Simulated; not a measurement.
Input

```yaml
crystal:
  lattice:
    - [0.0, 1.9474302061, 1.9474302061]
    - [1.9474302061, 0.0, 1.9474302061]
    - [1.9474302061, 1.9474302061, 0.0]
  atoms:
    - { symbol: Pt, position: [0.0, 0.0, 0.0] }
hamiltonian:
  xc: lda
  pseudopotentials:
    kind: paw
    paw:
      Pt: "pseudopotentials/Pt.paw"
basis:
  ecutwfc: 420
  fft_grid_basis: typed
kpoints:
  mp_grid: { grid: [9, 9, 9], shift: [0, 0, 0] }
magnetization:
  spin_polarized: false
scf:
  occupations: { method: fermi_dirac, width: 0.1 }
  lower_state_search: "off"
output:
  stress: true
```

and its output:

```
Warning: the record states the generating functional pbe (its physics header spells it `PBE`), which answers neither for hamiltonian.xc's functional nor for the lda family's — results may be inconsistent (PPs are generated against a specific XC)
Engine: dft, aarch64-unknown-linux-gnu
Pseudopotentials: kind: paw
Pseudopotential: Pt, paw, valence charge 18, recommended cutoff 420 eV (normal) 
Functional definition: SPW92
  exchange = slater_x
  correlation = pw_c
Crystal: 1 atoms, lattice volume = 14.771 Å³
Basis set: ecut = 420 eV, 283 PW (Γ)
Bands: 13, of which v1, the nominal top of the filled ones, is band 9 counted from 1 (8 counted from 0)
Symmetry: 48 space group operations
Space group: Fm-3m (ITA 225), of the structure as read, at distance tolerance 2.5e-5 Å
k-points: 35 of 729
Non-local potential: Pt, projectors of the file, l = 0: 3, l = 1: 2, l = 2: 2, l = 3: 1
PAW form: soft (Blöchl's): semilocal exchange-correlation on the pseudo side does not see the compensation charge
PAW frozen core: Pt, regenerated for the run's functional, and the local potential with it (the file was generated under x = pbe(κ = 0.804, μ = 0.2195149727645171), c = pbe(β = 0.06672455060314922))
PAW one-centre angular grid: Pt, 590 points (default); XC on 64 Gauss nodes
Initial density: superposition of atomic densities (neutral atoms: chi_scale 0, normalization atom), corrected by the library's trained network
Initial wavefunctions: pseudopotential atomic-orbital guess
Functional: x = slater, c = lda
SCF iter   1: F=—  HF=-12245.042183 eV  |F-HF|=—  |Δ(HF+E_count)|=         —  Δρ=6.13e-3  dr2=1.89e-3  ethr=1.77e-3  ⟨swp⟩=5.0  Hψ=2531  notcnv=0
SCF iter   2: F=—  HF=-12245.041474 eV  |F-HF|=—  |Δ(HF+E_count)|=   7.09e-4  Δρ=3.21e-3  dr2=4.42e-4  ethr=1.05e-5  ⟨swp⟩=1.4  Hψ=782  notcnv=0
SCF iter   3: F=—  HF=-12245.041395 eV  |F-HF|=—  |Δ(HF+E_count)|=   7.90e-5  Δρ=1.91e-4  dr2=1.18e-6  ethr=2.46e-6  ⟨swp⟩=2.5  Hψ=682  notcnv=0
SCF iter   4: F=—  HF=-12245.041399 eV  |F-HF|=—  |Δ(HF+E_count)|=   4.10e-6  Δρ=3.89e-5  dr2=4.35e-8  ethr=6.55e-9  ⟨swp⟩=2.0  Hψ=619  notcnv=0
iter 5 did not close the SCF: its close was put off for the readings that it lacked (scf_convergence_deferred on its scf_iter line)
SCF iter   5: F=-12245.041399 eV  HF=-12245.041399 eV  |F-HF|=6.00e-10  |Δ(HF+E_count)|=   1.12e-7  Δρ=3.47e-6  dr2=9.50e-10  ethr=2.42e-10  ⟨swp⟩=2.8  Hψ=731  notcnv=0
SCF iter   6: F=-12245.041399 eV  HF=-12245.041399 eV  |F-HF|=1.84e-10  |Δ(HF+E_count)|=  1.82e-10  Δρ=1.27e-6  dr2=2.45e-10  ethr=5.28e-12  ⟨swp⟩=2.0  Hψ=1376  notcnv=0
SCF 1 converged in 6 iterations: F = -12245.041399 eV  dr2 = 2.45e-10
SCF converged after 6 iterations
Free energy (F): -12245.041399 eV
Harris-Foulkes:  -12245.041399 eV  (|F-HF|=1.84e-10)
Internal energy: -12244.995680 eV  (E = F + TS)
E sigma→0 (E₀):  -12245.018539 eV
Entropy (-TS):   -0.045719 eV (-45.719 meV/atom)
Fermi energy:    23.731615 eV
--- Per-component energies (eV) ---
  E_band       = -125.395066
  E_kinetic    = 639.338865
  E_local      = -1440.887963  (includes V_loc(G=0)·N_el)
  E_nonlocal   = 206.902750
  E_hartree    = 533.772805
  E_xc         = -260.890484
  E_vxc        = -303.393781  (∫ρ·V_xc dr)
  E_paw        = -9177.691514  (= ΣΔE_a)
  E_vpaw       = -294.901417  (= ΣTr[D̂ρ^β])
  E_aug_tail   = 0.000161  (compensation charges beyond the density's cutoff)
  E_ewald      = -2746.004168
  E_core_change = 0.463869  (= ΣΔE_core)
  E_smearing   = -0.045719  (= −TS)
  E_closure    = -0.000000  (closes the sum)
  Σ components = -12245.041399   (vs F -12245.041399, Δ=0.00e0)
--- Stress (GPa, compression-positive) ---
       -0.237464       0.000000       0.000000
        0.000000      -0.237464       0.000000
        0.000000       0.000000      -0.237464
  P = ⅓ Tr σ = -0.2375 GPa (-2.375 kbar)
```

Launched by

```sh
dft run input.yaml --threads 2 --pin off --max-ram 5120MiB --backend cpu --events-out ev --progress --plain --runs-dir out
```

On 2 threads of Arm Neoverse V2 (shared host) this took about 0.37 s of wall time and 0.54 s of CPU time, with 0.24 GiB at the peak.
